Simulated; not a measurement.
Single point with PBE, no spin polarisation. Cutoff 420 eV, PAW datasets, 6×6×6 Γ-centred k mesh, fermi-dirac filling (width 0.1 eV).

Computed maps in the lattice plane spanned by a (left to right, 3.40 Å, 10 points from zero) and b (bottom to top, 5.66 Å, 17 points from zero), 92° apart, at height 0.000 along c. The fields are smooth PAW ones with compensation charges, not the true ones near nuclei.

Valence density. Digits on a logarithmic scale: 0 up to 0.03 e/Å³, each further digit a factor of 1.6, 9 from 1.3 e/Å³ up:
```
3344565433
4433333344
7643222467
9865313599
9997423799
9998423799
9875313699
7543113699
5321002587
3100112344
1001233222
0123555421
1246888632
2358999753
3469999853
3468999754
3456898644
```

ELF. Ten even steps from '0' (0.02) to '9' (0.98):
```
0013564100
1000120001
6310000167
7765100588
4899501685
4899601674
7689301688
6332002899
6100001899
2000000266
0001331000
0014676310
0037888620
0148878740
0158627840
0147768730
0026887510
```

Problem. The cell is CdH₂O₂. Which atoms lie within 0.2 Å of this plane, and where (fractions of a and b)?

Solution. H at (0.83, 0.50), O at (0.49, 0.12), H at (0.25, 0.67), O at (0.94, 0.69). The whole cell:
```
CELL_PARAMETERS angstrom
-0.09024 0.00000 3.40060
5.66033 0.00000 0.00000
2.78505 5.10819 1.70030
ATOMIC_POSITIONS crystal
Cd 0.84746 0.84746 0.30508
Cd 0.15254 0.15254 0.69492
H 0.16253 0.67591 0.67609
H 0.83862 0.35200 0.32391
H 0.83200 0.50000 0.00000
O 0.48900 0.11500 0.00000
O 0.21540 0.59940 0.55920
O 0.77460 0.15860 0.44080
H 0.25000 0.66600 0.00000
O 0.94200 0.68700 0.00000
```

Origin: a database entry at a rescaled volume. Caveats: forces this large suggest misplaced atoms in the database entry; the k mesh is coarse if the cell is a metal; atoms or cell far from equilibrium.

Time and hardware: the run behind this (10 atoms in its input) needed 47 s of wall time on one thread (processor not recorded). The program was a development build.
